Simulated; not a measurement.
KH in the h-MgO structure, relaxed with r2SCAN. It is hexagonal, P6_3/mmc (No. 194); conventional cell a = 4.737 Å, c = 5.624 Å, 27.32 Å³ an atom. Around K lie 5 H at 2.73–2.81 Å; around H lie 5 K at 2.73–2.81 Å.

```
K H
1.0
     4.73699    0.00000    0.00000
    -2.36850    4.10236    0.00000
     0.00000    0.00000    5.62355
K H
2 2
Direct
  0.33333 0.66667 0.25000
  0.66667 0.33333 0.75000
  0.66667 0.33333 0.25000
  0.33333 0.66667 0.75000
```

The questions ask for values computed with a PAW code on this geometry. The calculation is spin-unpolarised, and the structure need not be a phase that has been made.

Q: Is there a gap with LDA, and of what kind?

A: The LDA gap is indirect, 3.14 eV (H to M), below the direct gap of 3.24 eV at L–M (0.40 of the way from L).

Q: What does PBE give for the gap (6×6×4 mesh)?

A: PBE gives an indirect gap of 3.49 eV, from H to M; the least direct gap is 3.59 eV at L–M (0.40 of the way from L). The gap differs by +0.35 eV from LDA's.

Q: What does r2SCAN give for the gap (6×6×4 mesh)?

A: r2SCAN gives an indirect gap of 3.72 eV, from H to M; the least direct gap is 3.86 eV at L–M (0.50 of the way from L). The gap differs by +0.58 eV from LDA's.

Q: What does HSE06 give for the gap (6×6×4 mesh)?

A: HSE06 gives an indirect gap of 4.46 eV, from H to M; the least direct gap is 4.58 eV at L–M (0.40 of the way from L). The gap differs by +1.32 eV from LDA's.

Q: What does G0W0@PBE with 326 empty bands, a screening cutoff of 120 eV and a 6×6×4 mesh give?

A: 5.73 eV (the shift on the mesh added to PBE's least gap). G0W0 moves the gap on the mesh from 3.49 eV (PBE) to 5.73 eV (H to M). Renormalisation factors Z lie between 0.72 and 0.83. G0W0 values are finite-basis, finite-mesh values.

Q: What are ε∞ and the Born charges with r2SCAN?

A: The clamped-ion dielectric constant comes out as 2.27 along x and y, 2.31 along z. Born charges, averaged over directions: K +0.93, H -0.93 e.

Q: What fraction of exact exchange does the dielectric-dependent hybrid take (1/ε∞ of PBE, averaged over directions)?

A: 0.418.

Q: Relaxed again with PBEsol, is the cell stable at the zone centre, and where do its optical modes lie?

A: The zone-centre optical frequencies run from 90 to 637 cm⁻¹, none imaginary (the rest of the zone wasn't tested). With the long-range field the highest mode reaches 775 cm⁻¹.

The meshes of the hybrids are coarse, so their gaps aren't converged to the digits shown.

Run times: 12 timed runs behind this took 3.5 s to 16 min of wall time each (median 56 s), on 2 threads (processor not recorded). Among them: LDA single point (4 atoms), 3.5 s; PBE band structure (4 atoms), 9.7 s; r2SCAN single point (4 atoms), 13 s; r2SCAN relaxation (4 atoms), 36 s; PBEsol phonon run, 95 s; HSE06 single point (4 atoms), 6.4 min. This isn't a like-for-like benchmark. The program was a development build.
